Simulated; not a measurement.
An ordered 8-atom cell of Al₄Sb₃P on the wurtzite lattice, 8 atoms and 62 valence electrons in a cell of about 216 Å³, was run 7 times, each time on 4 threads of Arm Neoverse V2, on a shared host.

| run | k mesh | irreducible k | cutoff (eV) | plane waves | bands | SCF iterations | wall time | peak host memory (GiB) |
| --- | --- | --- | --- | --- | --- | --- | --- | --- |
| relaxation, PBE | 4×6×4 | 40 | 420 | 4327 | 39 | 56 | 66 s | 0.66 |
| relaxation, r2SCAN | 4×6×4 | 40 | 500 | 5485 | 39 | 34 | 72 s | 1 |
| bands, PBE | 4×6×4 | 40 | 420 | 4205 | 37 | 7 | ? | ? |
| single point, r2SCAN | 4×6×4 | 40 | 500 | 5485 | 37 | 7 | 19 s | 0.96 |
| single point, HSE06 | 2×4×2 | 12 | 420 | 4205 | 37 | 19 | ? | ? |
| single point, PBE+SOC | 4×6×4 | 40 | 420 | 4205 | 74 | 9 | ? | ? |
| single point, PBE0 | 2×4×2 | 12 | 420 | 4205 | 37 | 20 | 91 s | 2.7 |

(1) What time and memory did the runs marked ? need?

Answers

(1)
```
                  run  wall time  peak host memory (GiB)
  single point, HSE06       86 s                     2.7
single point, PBE+SOC       76 s                     2.1
           bands, PBE       15 s                    0.76
```

Only the levels marked +SOC include spin-orbit coupling.
